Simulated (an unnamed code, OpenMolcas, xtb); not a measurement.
# Computed against measured: dipole moment

6 molecules; the dipole moment in D, computed less measured. Shapes, held fixed at every level: PBE0-D4/def2-TZVP. No vibrational averaging. Dipoles are compared by magnitude; molecules under 1 D, whose direction can flip, are left out. Programs: unnamed code, OpenMolcas 26.06, xtb 6.7.1. A level may come from different programs for different species; with the same settings they agree closely. Measured values: NIST CCCBDB.

Levels: A = GFN1-xTB; B = SVWN5/6-311+G**; C = revPBE/6-311+G**; D = B3LYP/6-311+G**.

| molecule | measured | A | B | C | D |
| --- | --- | --- | --- | --- | --- |
| CHCl3 (chloroform) | 1.01 | +0.41 | +0.14 | +0.12 | +0.16 |
| SiH2Cl2 (dichlorosilane (DCS)) | 1.13 | +0.17 | +0.40 | +0.32 | +0.44 |
| SO2F2 (sulfuryl fluoride) | 1.12 | +0.18 | -0.22 | -0.20 | -0.18 |
| C2H2Cl2 (cis-1,2-Dichloroethene) | 1.90 | +0.32 | -0.14 | -0.16 | -0.04 |
| C3H3N (SMILES C=CC#N) | 3.87 | -0.11 | +0.14 | +0.04 | +0.17 |
| C2H5Cl (SMILES CCCl) | 2.05 | +0.07 | +0.10 | +0.07 | +0.13 |

Q: Sum up the errors.

A: 
```json
{"level": "GFN1-xTB", "kind": "semi-empirical", "mean error": "+0.173", "mean absolute error": "0.210", "worst case": "CHCl3"}
{"level": "SVWN5/6-311+G**", "kind": "LDA", "mean error": "+0.070", "mean absolute error": "0.190", "worst case": "SiH2Cl2"}
{"level": "revPBE/6-311+G**", "kind": "GGA", "mean error": "+0.032", "mean absolute error": "0.152", "worst case": "SiH2Cl2"}
{"level": "B3LYP/6-311+G**", "kind": "global hybrid", "mean error": "+0.113", "mean absolute error": "0.187", "worst case": "SiH2Cl2"}
```

On this set revPBE/6-311+G** has the smallest mean absolute error and GFN1-xTB the largest. Without CHCl3 the largest would be that of SVWN5/6-311+G**. GFN1-xTB is too high in 5 of 6; SVWN5/6-311+G** is too high in 4 of 6; revPBE/6-311+G** is too high in 4 of 6; B3LYP/6-311+G** is too high in 4 of 6. The smallest two are near a tie. The largest two are near a tie. The set is small.

The three density functionals err in the same direction for every molecule, so much of the error appears to be specific to the molecule rather than the functional. In dichlorosilane and sulfuryl fluoride, the net dipole is the residue of opposing bond moments, so small errors in charge distribution weigh heavily. Limited polarization functions on silicon and sulfur probably contribute, though the fixed shapes could as well.

B3LYP gives a larger dipole than both SVWN5 and revPBE in every row. This suggests that exact exchange holds charge more firmly on the electronegative atoms and, in cis-dichloroethene, weakens the chlorine-to-π donation that opposes the σ polarity. The shift helps where the other two fall short and hurts where they already overshoot, so revPBE's lead reflects the make-up of the set and doesn't establish a better electron density. GFN1-xTB follows a different pattern, with its largest error for chloroform, as might be expected from a compact basis and parametrized electrostatics.

Timing: PBE0-D4/def2-TZVP vibrational analysis in the unnamed code (3 runs, 5 to 8 atoms), 19 to 66 s each on 2 threads. Each time covers all that its run computed. Some hosts were shared, and the unnamed code was a development build.
